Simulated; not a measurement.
Computed with DFT PBE, scalar-relativistic, plane waves, PAW, and for the lanthanide a 4f-in-core norm-conserving potential. All cells share a 690 eV cutoff and Γ-centred k meshes spaced at most about 0.3 Å⁻¹ (about 0.25 or finer for metals, 2π included). No spin polarisation.

These are static total energies at zero pressure.

Problem. Which of these relaxed structures of SmS is the lowest in energy?
A. Space group Pm-3m (No. 221), cubic, a = 3.470 Å. Sm has 8 S at 3.00 Å and 6 Sm at 3.47 Å; around S lie 8 Sm at 3.00 Å and 6 S at 3.47 Å.
B. Space group F-43m (No. 216), cubic, a = 6.259 Å. Around Sm lie 4 S at 2.71 Å; around S lie 4 Sm at 2.71 Å.
C. Space group P6_3/mmc (No. 194), hexagonal, a = 3.871 Å, c = 7.162 Å. Sm has 6 S at 2.86 Å; around S lie 6 Sm at 2.86 Å.

Solution. C. The next of these, A, lies 191 meV/atom higher. Forms: C nickel arsenide type, P6_3/mmc; A caesium chloride type, Pm-3m; B zinc blende type, F-43m. Counting S atoms around Sm (those within 1.25 times the shortest such distance or 1.15 times the sum of covalent radii, 1.27 where that leaves under three): C has Sm 6; A has Sm 8; B has Sm 4. All come from invented guesses. The lowest form computed isn't among them: it has the rock salt type, space group Fm-3m (No. 225), 22.6 Å³/atom and lies 129 meV/atom below the best shown.

In Pm-3m, F-43m an odd number of valence electrons (the lanthanide is held trivalent, its 4f shell in the core) allows no gap without spin; another valence of the lanthanide, a larger cell or a magnetic state could open one. Cells relaxed within their symmetry can be saddle points. Some candidate types were left out of the draw beforehand, so a known form may be missing.

The lanthanide is trivalent by construction, without f bands, f moments or other valences.
